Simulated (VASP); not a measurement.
# MgTe: single point with r2SCAN

Crystal: MgTe.

```
Mg Te
1.0
     4.81746    0.00000    0.00000
    -2.40873    4.21546    0.00000
     0.00000    0.00000    6.20265
Mg Te
2 2
Cartesian
  0.0000 2.8105 1.5507
  2.4087 1.4049 4.6520
  2.4087 1.3922 1.5507
  0.0000 2.8232 4.6520
```

The cell was built by a generator and needn't be a form met in nature.

The cell isn't the ideal one: uniaxial_x strain -1.0%.

- Program: VASP 6.6.1
- Task: single point
- Functional: r2SCAN
- Potentials or basis: VASP PAW PBE potentials, release 64 (Mg, Te)
- Cutoff: 520 eV
- k mesh: 6 × 6 × 4
- Occupations: gaussian, width 0.01 eV
- Spin: no spin polarisation
- Dipole correction: no
- Further INCAR settings: ALGO = Normal; EDIFF = 1e-07; NBANDS = 16

- Pressure: 0.3 GPa
- Largest force: 0.006 eV/Å
- Band gap on the k mesh: 1.16 eV, direct

Forces in eV/Å, atoms in the order of the input:
```
Mg   0.000 -0.006  0.000
Mg   0.000  0.006  0.000
Te   0.000  0.005  0.000
Te   0.000 -0.005  0.000
```

Stress tensor (GPa, compression positive):
```
0.46 0.00 0.00
0.00 0.36 0.00
0.00 0.00 0.22
```

Levels at points of the mesh, in eV from the valence-band top:
```tsv
k point	band 6	band 7	band 8	band 9	band 10	band 11
(0.00, 0.00, 0.00)	-1.10	-1.08	0.00	1.16	2.38	4.16
(0.50, 0.00, 0.00)	-2.92	-1.77	-1.22	1.75	3.78	4.97
(0.00, 0.50, 0.00)	-2.86	-1.80	-1.17	1.82	3.88	5.06
(0.00, 0.00, 0.50)	-1.73	-1.68	-1.68	2.91	2.91	4.35
(0.50, 0.00, 0.50)	-2.22	-1.02	-1.02	3.16	3.16	4.30
(0.00, 0.50, 0.50)	-2.16	-0.99	-0.99	3.18	3.18	4.28
```

Wall time 3.9 min on 1 thread of Intel(R) Xeon(R) Platinum 8488C (Sapphire Rapids), with other jobs on the host, peak memory 0.29 GiB.

Caveat: the PAW data sets were made with another functional, which shifts forces and pressure a little; spin-orbit coupling is left out, which moves the levels of the heavy elements. A k mesh can miss the band edges.
